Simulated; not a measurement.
Theory: DFT PBE, scalar-relativistic, plane waves, PAW. Several structures of ScAl₃F were relaxed, and the powder pattern of one of them was computed from 10° to 70° in 2θ (λ = 1.5406 Å; lines under 1 % are left out).

Cu Kα1 powder pattern (kinematic, no thermal factors).
2θ (°) (relative intensity): 28.66 (35), 35.30 (100), 40.98 (91), 50.78 (11), 59.35 (56), 67.22 (4)

**Question.** Which structure gives it?
1.

```
Sc Al F
1.0
     4.52610    0.00000    0.00000
     0.00000    4.52610    0.00000
     0.00000    0.00000    6.01575
Sc Al F
1 3 1
Direct
  0.50000 0.50000 0.41408
  0.50000 0.50000 0.93767
  0.50000 0.00000 0.71845
  0.00000 0.50000 0.71845
  0.00000 0.00000 0.73935
```

2.

```
Sc Al F
1.0
     5.83774    0.00000    0.00000
     0.00000    5.83774    0.00000
     0.00000    0.00000    8.41673
Sc Al F
2 6 2
Direct
  0.00000 0.00000 0.00000
  0.00000 0.00000 0.50000
  0.33627 0.33627 0.50000
  0.66373 0.66373 0.50000
  0.66373 0.33627 0.00000
  0.33627 0.66373 0.00000
  0.50000 0.50000 0.25000
  0.50000 0.50000 0.75000
  0.00000 0.00000 0.25000
  0.00000 0.00000 0.75000
```

3.

```
Sc Al F
1.0
     4.40078    0.00000    0.00000
     0.00000    4.40078    0.00000
     0.00000    0.00000    4.40078
Sc Al F
1 3 1
Cartesian
  0.0000 0.0000 0.0000
  2.2004 0.0000 2.2004
  2.2004 2.2004 0.0000
  0.0000 2.2004 2.2004
  2.2004 2.2004 2.2004
```

**Answer.** 3. Its strongest line, at 2θ = 35.30°, has d = λ/(2 sin θ) = 2.541 Å and is the (1 1 1) reflection of the conventional Pm-3m cell with a = 4.401 Å. The others have their strongest lines at 14.7° (1); 21.5° (2).

The cells needn't be stable.
